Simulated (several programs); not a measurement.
# What each method gives for PdOSe (Janus 1T monolayer)

PdOSe (Janus 1T monolayer), relaxed with r2SCAN in the unnamed code, was computed with several methods. The sheet's in-plane cell has a = 3.379 Å, b = 3.379 Å (γ = 120.0°), and its outermost atoms lie 2.31 Å apart along the normal. Pd is surrounded by 3 O at 2.16 Å and 3 Se at 2.39 Å; O is surrounded by 3 Pd at 2.16 Å; Se is surrounded by 3 Pd at 2.39 Å. All values are calculated for a non-magnetic cell, which may be hypothetical.

```xyz
3
Lattice="3.3791 0.0000 0.0000 -1.6896 2.9264 0.0000 0.0000 0.0000 29.3527" Properties=species:S:1:pos:R:3 pbc="T T F"
Pd    0.0000    0.0000    9.1476
O     0.0000    1.9509   10.0804
Se    1.6896    0.9755    7.7720
```
Periodic in the plane only; c spans the vacuum.

Gaps and times are for a single point on this cell. Times are rough, from shared hosts (Arm Neoverse V1; Arm Neoverse V2), and each method has its own mesh and cell size. PM6 (MOPAC), PM7 (MOPAC), GFN1-xTB (tblite), GFN2-xTB (tblite) treat a cluster of cells at its zone centre, which samples few k points: where these miss a band edge, the gap comes out too large for that reason alone. Gaps from k meshes are read at a limited set of points (mesh, symmetry points, PBE's band edges), so each method's own least gap may be somewhat smaller. xTB and the PM methods were fitted mostly to molecules, and can miss a solid's gap by electronvolts. Minimal bases can be far off for gaps. Times of the plane-wave rungs are withheld (a dash), since they come from other jobs, hosts and meshes; the meshes of hybrids and Hartree-Fock don't converge their gaps to the digits shown. GLLB-SC's gap includes the derivative discontinuity. d marks a direct gap, i an indirect one (no mark: not told apart), a dash a value that wasn't computed or didn't pass its checks.

```json
{"method": "GFN1-xTB (tblite)", "kind": "tight binding", "gap (eV)": "0.86", "atoms computed": "cluster", "processor time": "–"}
{"method": "GFN2-xTB (tblite)", "kind": "tight binding", "gap (eV)": "0.38", "atoms computed": "cluster", "processor time": "–"}
{"method": "PM6 (MOPAC)", "kind": "semi-empirical", "gap (eV)": "4.60", "atoms computed": "cluster", "processor time": "–"}
{"method": "light PBE (260 eV, its own mesh)", "kind": "light plane-wave", "gap (eV)": "0.34 i", "atoms computed": "3", "processor time": "5.5 s"}
{"method": "LDA", "kind": "semilocal", "gap (eV)": "0.34 i", "atoms computed": "3", "processor time": "–"}
{"method": "PBE", "kind": "semilocal", "gap (eV)": "0.38 i", "atoms computed": "3", "processor time": "–"}
{"method": "PBE/single zeta (GPAW)", "kind": "small basis", "gap (eV)": "0.32 i", "atoms computed": "3", "processor time": "–"}
{"method": "PM7 (MOPAC)", "kind": "semi-empirical", "gap (eV)": "3.84", "atoms computed": "cluster", "processor time": "–"}
{"method": "r2SCAN", "kind": "semilocal", "gap (eV)": "0.51 i", "atoms computed": "3", "processor time": "–"}
{"method": "GLLB-SC (GPAW)", "kind": "model potential", "gap (eV)": "0.85", "atoms computed": "3", "processor time": "–"}
{"method": "PBE+SOC", "kind": "semilocal", "gap (eV)": "0.32 i", "atoms computed": "3", "processor time": "–"}
{"method": "HSE06", "kind": "hybrid", "gap (eV)": "1.22 i", "atoms computed": "3", "processor time": "–"}
{"method": "PBE0", "kind": "hybrid", "gap (eV)": "1.91 i", "atoms computed": "3", "processor time": "–"}
{"method": "Hartree-Fock", "kind": "exact exchange", "gap (eV)": "6.87 i", "atoms computed": "3", "processor time": "–"}
{"method": "r2SCANh", "kind": "hybrid", "gap (eV)": "1.10 i", "atoms computed": "3", "processor time": "–"}
{"method": "HSE06+SOC", "kind": "hybrid", "gap (eV)": "1.15 i", "atoms computed": "3", "processor time": "–"}
```

Against HSE06 (1.22 eV) the nearest gap at the points sampled is that of HSE06+SOC (-0.07 eV) and the farthest that of Hartree-Fock (+5.65 eV). HSE06 is only a yardstick of convenience, and nearness to it can be luck.

Only the rows marked +SOC include spin-orbit coupling.
